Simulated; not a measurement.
## Structure optimisation: manganese, diamond

These are results of DFT, RPBE, plane waves (420 eV) with PAW, scalar-relativistic, not measurements. (PAW data from PBE, frozen cores regenerated.)

k-point mesh 11×11×11, Fermi-Dirac smearing 0.05 eV, starting moments 3.00, -3.00 μB. Cell and atoms relax.

Starting structure:

```yaml
crystal:
  lattice:
    - [0.0, 2.5125686141, 2.5125686141]
    - [2.5125686141, 0.0, 2.5125686141]
    - [2.5125686141, 2.5125686141, 0.0]
  atoms:
    - { symbol: Mn, position: [0.125, 0.125, 0.125], spin: 3.0 }
    - { symbol: Mn, position: [0.875, 0.875, 0.875], spin: -3.0 }
hamiltonian:
  xc: rpbe
  pseudopotentials:
    kind: paw
    paw:
      Mn: "pseudopotentials/Mn.paw"
basis:
  ecutwfc: 420
  fft_grid_basis: typed
kpoints:
  mp_grid: { grid: [11, 11, 11], shift: [0, 0, 0] }
magnetization:
  spin_polarized: true
scf:
  occupations: { method: fermi_dirac, width: 0.05 }
relax:
  max_steps: 60
  f_tol: 0.01
  cell: {}
```

The pressure at the start is 9.1 GPa. By how much does the volume change?

From 15.86 to 18.68 Å³ per atom, 17.7 %. The final cell has a = 5.306 Å.

How much energy does the relaxation gain?

66.4 meV per atom.

Path of the relaxation (the plane waves are chosen anew near the end, which can shift the energy a little):

```
step  E − E(final) (meV/atom)  V (Å³/atom)  P (GPa)  max force (eV/Å)
   0                    66.38       15.862     9.07             0.000
   1                    34.75       16.549     5.93             0.000
   2                     3.70       18.018     1.33             0.000
   3                     1.50       18.646    -0.07             0.000
   4                     1.48       18.612     0.00             0.000
   5                     0.03       18.612     0.13             0.000
   6                     0.02       18.675     0.01             0.000
   7                     0.00       18.675     0.01             0.000
```

Which magnetic state does it end in?

antiferromagnetic, largest moment 2.62 μB in the atomic sphere; moments 2.62, -2.62 μB.

Run time: the RPBE relaxation behind this (2 atoms in its input) took 33 s of wall time on 2 threads (processor not recorded). The program was a development build.
